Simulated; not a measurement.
## Stability checks on a candidate for Mg3ZnS4

The structure comes from a generated guess, relaxed at this level; another structure or a mixture of phases may lie lower.

All numbers below come from DFT PBE, scalar-relativistic, plane waves, PAW. The final run on the 8-atom cell used 420 eV, a Γ-centred 6×6×2 mesh, 0.02 eV smearing and no spin polarisation.

```xyz
8
Lattice="3.9810 0.0000 0.0000 0.0000 3.9810 0.0000 0.0000 0.0000 11.2899" Properties=species:S:1:pos:R:3 pbc="T T T"
Mg    0.0000    0.0000    0.0000
Mg    1.9905    1.9905    2.8931
Mg    1.9905    1.9905    8.3968
Zn    0.0000    0.0000    5.6449
S     1.9905    0.0000    6.9562
S     0.0000    1.9905    9.8428
S     1.9905    0.0000    1.4470
S     0.0000    1.9905    4.3337
```

The zero of energy is the elements' standard structures at the same level; no fitted shifts are applied.

Question: These tests were run: energy against the elements; random kick, then relaxation without symmetry; phonons on a 2×2×1 q mesh. What do they show?

Answer:

```csv
test,result
energy against the elements,−1.271 eV/atom
"random kick, then relaxation without symmetry",returns
phonons on a 2×2×1 q mesh,"no imaginary mode on the mesh, but the interpolation dips to 16i cm⁻¹ between its points"
```

It fails none of these tests outright. Whether a mixture of other phases lies lower isn't tested here. Undecided within the accuracy: phonons on a 2×2×1 q mesh.

The reference form of S is held partly by dispersion forces, which this level lacks. The kick test ran on a coarse mesh. The run for the phonons used a 6×6×2 k mesh.

Wall-clock times, where recorded: PBE single point (8 atoms), 11 s; PBE cell relaxation (2 runs, 8 atoms), 67 to 71 s each; PBE phonon run, 40 min. They ran on one thread of Intel Xeon at 2.5 GHz (Skylake/Cascade Lake). Launch command: `dft run input.yaml --threads 1 --pin off --max-ram 2560MiB --backend cpu --events-out ev --progress --plain --runs-dir out`. Each time covers all that its run computed. The hosts were shared with other jobs. The program was a development build.
